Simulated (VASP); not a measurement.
GeSe (strained rocksalt), PBE single-point calculation: the unnamed code's output and VASP's

```
Ge Se
1.0
     0.00000    2.81089    2.69845
     2.81089    0.00000    2.69845
     2.81089    2.81089    0.00000
Ge Se
1 1
Direct
  0.00000 0.00000 0.00000
  0.50000 0.50000 0.50000
```

The unnamed code printed

```
SCF 1 converged in 6 iterations: F = -9764.428795 eV  dr2 = 7.26e-9
  greatest PAW one-centre occupation: 1.000 electrons in one spin orbital (limit 2), on the Se atom at site 1 (counted from 0), in its partial waves of l = 2
NSCF: frozen V_eff on 8 k-points
SCF converged after 6 iterations
Free energy (F): -9764.428795 eV
Harris-Foulkes:  -9764.428795 eV  (|F-HF|=1.96e-8)
Internal energy: -9764.428794 eV  (E = F + TS)
E sigma→0 (E₀):  -9764.428795 eV
Entropy (-TS):   -0.000001 eV (-0.000 meV/atom)
Fermi energy:    10.433399 eV
--- Per-component energies (eV) ---
  E_band       = -488.758607
  E_kinetic    = 228.634542
  E_local      = -4477.336692  (includes V_loc(G=0)·N_el)
  E_nonlocal   = -181.859331
  E_hartree    = 2094.327986
  E_xc         = -180.209984
  E_vxc        = -163.137433  (∫ρ·V_xc dr)
  E_paw        = -3925.605145  (= ΣΔE_a)
  E_vpaw       = -83.721291  (= ΣTr[D̂ρ^β])
  E_aug_tail   = -0.000230  (compensation charges beyond the density's cutoff)
  E_ewald      = -3322.379940
  E_smearing   = -0.000001  (= −TS)
  E_closure    = 0.000000  (closes the sum)
  Σ components = -9764.428795   (vs F -9764.428795, Δ=0.00e0)
--- Forces (eV/Å), atoms counted from 1 ---
  atom   1  Ge    -0.00000000     0.00000000     0.00000000
  atom   2  Se     0.00000000     0.00000000     0.00000000
  max |Σ_I F_I| component: 1.89e-29 eV/Å
--- Stress (GPa, compression-positive) ---
        1.710634       0.000000       0.000000
        0.000000       1.710634       0.000000
        0.000000      -0.000000       9.823048
  P = ⅓ Tr σ = 4.4148 GPa (44.148 kbar)
--- Band table (eV; the first three rows and the last of 59) ---
  k-point 0: bands = ["-37.8981", "-37.8950", "-37.8950", "-37.8944", "-37.8928", "-14.8788", "-14.8756", "-14.8668", "-14.8662", "-14.8662", "-4.9658", "4.9872", "7.4947", "8.0269", "8.0269", "14.1043", "14.1043", "15.3189", "16.0841"]
  k-point 1: bands = ["-37.8981", "-37.8950", "-37.8950", "-37.8944", "-37.8928", "-14.8790", "-14.8753", "-14.8673", "-14.8657", "-14.8655", "-4.8026", "4.1129", "7.6838", "8.0042", "8.4637", "13.3090", "13.3201", "14.3692", "16.2293"]
  k-point 2: bands = ["-37.8981", "-37.8949", "-37.8949", "-37.8944", "-37.8927", "-14.8797", "-14.8748", "-14.8686", "-14.8644", "-14.8637", "-4.3433", "2.5541", "7.8396", "7.9793", "9.2246", "12.0468", "12.0535", "12.9014", "16.8161"]
  k-point 58: bands = ["-37.8983", "-37.8944", "-37.8944", "-37.8941", "-37.8930", "-14.8813", "-14.8791", "-14.8745", "-14.8572", "-14.8572", "-2.8569", "2.7393", "3.5197", "5.8115", "5.8115", "12.8386", "16.0069", "16.0069", "18.0892"]
```

Each program uses its own PAW datasets. VASP's cell holds 20 valence electrons and the unnamed code's 30. The unnamed code's stress includes a Pulay correction; VASP's doesn't.

Task: What does VASP give for the same cell and level of theory?

Result: gap between bands v and c -0.04 eV (bands overlap: a metal); least direct gap 0.00 eV; pressure 4.5 GPa.

From OUTCAR

```
k-points           NKPTS =     59   k-points in BZ     NKDIM =     59   number of bands    NBANDS=     17

   NELECT =      20.0000    total number of electrons

   dimension x,y,z NGX =    30 NGY =   30 NGZ =   30
   dimension x,y,z NGXF=    60 NGYF=   60 NGZF=   60

  energy-cutoff  :      520.00
  volume of cell :       42.64
      direct lattice vectors                 reciprocal lattice vectors
     0.000000000  2.810890565  2.698454943    -0.177879568  0.177879568  0.185291217
     2.810890565  0.000000000  2.698454943     0.177879568 -0.177879568  0.185291217
     2.810890565  2.810890565  0.000000000     0.177879568  0.177879568 -0.185291217

 k-points in reciprocal lattice and weights: KPOINTS created by Atomic Simulation Env
   0.00000000  0.00000000  0.00000000       0.002
   0.12500000 -0.00000000  0.00000000       0.016
   0.25000000 -0.00000000  0.00000000       0.016
   0.37500000 -0.00000000  0.00000000       0.016
   0.50000000 -0.00000000  0.00000000       0.008
   0.12500000  0.12500000  0.00000000       0.004
   0.25000000  0.12500000  0.00000000       0.016
   0.37500000  0.12500000  0.00000000       0.016
   ...

 E-fermi :   5.8279

 k-point     1 :       0.0000    0.0000    0.0000
  band No.  band energies     occupation
      1     -19.4822      2.00000
      2     -19.4781      2.00000
      3     -19.4694      2.00000
      4     -19.4680      2.00000
      5     -19.4680      2.00000
      6      -9.5695      2.00000
      7       0.3840      2.00000
      8       2.8910      2.00000
      9       3.4226      2.00000
     10       3.4226      2.00000
     11       9.4975      0.00000
     12       9.4975      0.00000
     13      10.7130      0.00000
     14      11.4755      0.00000
     15      11.4755      0.00000
     16      11.8518      0.00000
     17      13.7522      0.00000

 k-point     2 :       0.1250   -0.0000    0.0000
  band No.  band energies     occupation
      1     -19.4823      2.00000
      2     -19.4778      2.00000
      3     -19.4698      2.00000
      4     -19.4675      2.00000
      5     -19.4673      2.00000
      6      -9.4062      2.00000
      7      -0.4911      2.00000
      8       3.0799      2.00000
      9       3.3998      2.00000
     10       3.8596      2.00000
     11       8.7015      0.00000
     12       8.7131      0.00000
     13       9.7626      0.00000
     14      11.6217      0.00000
     15      11.9406      0.00000
     16      12.1472      0.00000
     17      14.9383      0.00000

 k-point     3 :       0.2500   -0.0000    0.0000
  band No.  band energies     occupation
      1     -19.4830      2.00000
      2     -19.4773      2.00000
      3     -19.4710      2.00000
      4     -19.4662      2.00000
      5     -19.4654      2.00000
      6      -8.9465      2.00000
      7      -2.0511      2.00000
      8       3.2355      2.00000
      9       3.3748      2.00000
     10       4.6202      2.00000
     11       7.4398      0.00000
     12       7.4453      0.00000
     13       8.2947      0.00000
     14      12.2098      0.00000
     15      13.2043      0.00000
     16      13.2501      0.00000
     17      17.4800      0.00000

 k-point     4 :       0.3750   -0.0000    0.0000
  band No.  band energies     occupation
      1     -19.4838      2.00000
      2     -19.4772      2.00000
      3     -19.4718      2.00000
      4     -19.4648      2.00000
      5     -19.4634      2.00000
      6      -8.3281      2.00000
      7      -3.4599      2.00000
      8       3.4005      2.00000
      9       3.4192      2.00000
     10       5.2175      2.00000
     11       6.4491      0.00000
     12       6.5036      0.00000
     13       7.0596      0.00000
     14      13.6579      0.00000
     15      15.0270      0.00000
     16      15.1383      0.00000
     17      18.2363      0.00000

 k-point     5 :       0.5000   -0.0000    0.0000
  band No.  band energies     occupation
      1     -19.4842      2.00000
      2     -19.4773      2.00000
      3     -19.4720      2.00000
      4     -19.4642      2.00000
      5     -19.4625      2.00000
      6      -7.9768      2.00000
      7      -4.0919      2.00000
      8       3.4315      2.00000
      9       3.5261      2.00000
     10       5.6449      1.99979
     11       6.0110      0.00021
     12       6.1491      0.00000
     13       6.4215      0.00000
     14      15.2070      0.00000
     15      16.6098      0.00000
     16      17.1408      0.00000
     17      17.3585      0.00000

 ...

  Total        0.4705189      0.4705189      2.6383228      0.0000000     -0.0000000     -0.0000000
  in kB       17.6788757     17.6788757     99.1300839      0.0000000     -0.0000000     -0.0000000
  external PRESSURE =      44.8292784 kB  Pullay stress =       0.0000000 kB

 POSITION                                       TOTAL-FORCE (eV/Angst)
 -----------------------------------------------------------------------------------
      0.00000      0.00000      0.00000        -0.000000      0.000000      0.000000
      2.81089      2.81089      2.69845         0.000000     -0.000000      0.000000
 -----------------------------------------------------------------------------------
    total drift:                               -0.000000      0.000000      0.000000

  FREE ENERGIE OF THE ION-ELECTRON SYSTEM (eV)
  ---------------------------------------------------
  free  energy   TOTEN  =        -8.3840947380 eV

  energy  without entropy=       -8.3840940640  energy(sigma->0) =       -8.38409440
```

Cost: the PBE single point behind this (2 atoms in its input) took 42 s of wall time on one MPI rank of Intel Xeon Platinum 8488C. Command: `mpirun -np 1 vasp_std`. The host was shared, so the time is rough.
